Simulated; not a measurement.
Crystal: PdAu.

```
Pd Au
1.0
     0.00000    2.43460    2.43460
     2.43460    0.00000    2.43460
     2.43460    2.43460    0.00000
Pd Au
1 1
Cartesian
  0.0000 0.0000 0.0000
  2.4346 2.4346 2.4346
```

The cell was built by a generator and needn't be a form met in nature.

```yaml
Program: an electronic-structure code
Task: relaxation of cell and atoms
Functional: BLYP
Dispersion: D4
Potentials_or_basis: built-in PAW
Cutoff: "420 eV (not typed: the program's choice for these potentials)"
k_mesh: 9 × 9 × 9
Occupations: fermi-dirac, width 0.05 eV
Spin: no spin polarisation
```

At the start: volume 14.43 Å³/atom.

**Question.** Where does the relaxation end?

**Answer.** It ends after 9 steps and the volume is 19.18 Å³/atom (+32.9 %); space group Fm-3m (No. 225, to 0.05 Å).

The path:
```tsv
step	energy change (eV)	largest force (eV/Å)	volume (Å³)
1	0.0000	0.0000	28.86
2	-1.2592	0.0000	33.29
3	-1.5374	0.0000	36.16
4	-1.5782	0.0000	37.64
5	-1.5798	0.0000	38.03
6	-1.5963	0.0000	38.03
7	-1.5972	0.0000	38.31
8	-1.5973	0.0000	38.36
9	-1.5973	0.0000	38.36
```

Final structure:
```
Pd Au
1.0
     0.00000    2.67684    2.67684
     2.67684    0.00000    2.67684
     2.67684    2.67684    0.00000
Pd Au
1 1
Direct
  0.00000 0.00000 0.00000
  0.50000 0.50000 0.50000
```

Caveat: the volume moved by over 15 %; the plane-wave basis is chosen anew once the cell has moved, so the energies of steps on either side of that aren't comparable; pairwise dispersion overbinds metals, which lowers pressure and volume; the PAW data sets come from PBE, with cores solved anew for the run's functional, which leaves a small shift of forces and pressure.

The BLYP+D4 cell relaxation behind this (2 atoms in its input) took 3.5 s of wall time on 2 threads of AMD EPYC 9R45 (Zen 5), with a peak memory of 0.38 GiB. The command was `dft run input.yaml --threads 2 --pin off --max-ram 5632MiB --backend cpu --events-out ev --progress --plain --runs-dir out`. The host was shared, so the time is rough. The program was a development build.
